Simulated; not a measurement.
Computed with DFT PBE, scalar-relativistic, plane waves, PAW, and for the lanthanide a 4f-in-core norm-conserving potential. All cells share a 690 eV cutoff and Γ-centred k meshes spaced at most about 0.3 Å⁻¹ (about 0.25 or finer for metals, 2π included). No spin polarisation.

These are static total energies at zero pressure.

Two forms of LiTbH4 were relaxed alike.

1.

Space group P6/mmm (No. 191). a = 3.417 Å, b = 3.417 Å, c = 5.907 Å, α = 90.00°, β = 90.00°, γ = 120.00°
```json
{"atom": "Li", "site": "1a", "symmetry": "6/mmm", "x": "0.0000", "y": "0.0000", "z": "0.0000"}
{"atom": "Tb", "site": "1b", "symmetry": "6/mmm", "x": "0.0000", "y": "0.0000", "z": "0.5000"}
{"atom": "H", "site": "4h", "symmetry": "3m.", "x": "0.3333", "y": "0.6667", "z": "0.7071"}
```

2.

Space group P1 (No. 1). a = 3.432 Å, b = 3.438 Å, c = 10.214 Å, α = 89.25°, β = 89.88°, γ = 90.00°
| atom | site | symmetry | x | y | z |
| --- | --- | --- | --- | --- | --- |
| Li | 1a | 1 | 0.5171 | 0.9460 | 0.9680 |
| Li | 1a | 1 | 0.4952 | 0.9646 | 0.4677 |
| Tb | 1a | 1 | 0.0021 | 0.4109 | 0.1983 |
| Tb | 1a | 1 | 0.9968 | 0.4157 | 0.6991 |
| H | 1a | 1 | 0.0036 | 0.3738 | 0.4080 |
| H | 1a | 1 | 0.9854 | 0.3898 | 0.9088 |
| H | 1a | 1 | 0.0047 | 0.9150 | 0.0820 |
| H | 1a | 1 | 0.9970 | 0.9188 | 0.5828 |
| H | 1a | 1 | 0.5016 | 0.9082 | 0.2602 |
| H | 1a | 1 | 0.4965 | 0.9129 | 0.7609 |
| H | 1a | 1 | 0.5020 | 0.4186 | 0.0818 |
| H | 1a | 1 | 0.4981 | 0.4256 | 0.5823 |

**Question.** Which form is favoured at zero pressure, and by what margin per atom?

**Answer.** Cell 2 is lower, by 0.31 eV/atom. Cell 1 has space group P6/mmm (No. 191), 10.0 Å³/atom and no gap on its mesh; cell 2 has space group P1 (No. 1), 10.0 Å³/atom and a gap of 2.51 eV. Counting H atoms around Li and Tb (those within 1.25 times the shortest such distance or 1.15 times the sum of covalent radii, 1.27 where that leaves under three; a plus sign parts nearer from farther groups; the shortest distance is added where it exceeds 1.18 times the sum of covalent radii), cell 1 has Li 12 from 2.6 Å, Tb 12 and cell 2 has Li 7, Tb 5+4. In cell 1, Li is surrounded by 12 H at 2.62 Å and 2 Tb at 2.95 Å; Tb has 12 H at 2.32 Å and 2 Li at 2.95 Å; H has 3 H at 1.97 Å, 3 Tb at 2.32 Å, 1 H at 2.45 Å and 3 Li at 2.62 Å. In cell 2, around Li on its first site lie 5 H at 2.01–2.14 Å, 1 H at 2.29 Å, 1 H at 2.45 Å, 1 H at 2.58 Å, 1 H at 2.72 Å, 1 H at 2.99 Å, 6 Tb at 3.31–3.64 Å and 4 Li at 3.43–3.44 Å; around Tb on its first site lie 5 H at 2.09–2.14 Å, 4 H at 2.51 Å, 1 H at 2.96 Å, 6 Li at 3.31–3.58 Å and 4 Tb at 3.43–3.44 Å; H on its first site has 1 Tb at 2.14 Å, 2 Li at 2.28–2.32 Å and 4 H at 2.36–2.61 Å; 9 more sites not described. Origin: cell 1, invented; cell 2, invented, then shaken at random and relaxed again.

Kohn–Sham gaps at this level usually fall short of measured ones. With hydrogen, zero-point motion can shift such differences by 10 meV/atom or more. Cells relaxed within their symmetry can be saddle points.

The lanthanide is trivalent by construction, without f bands, f moments or other valences.
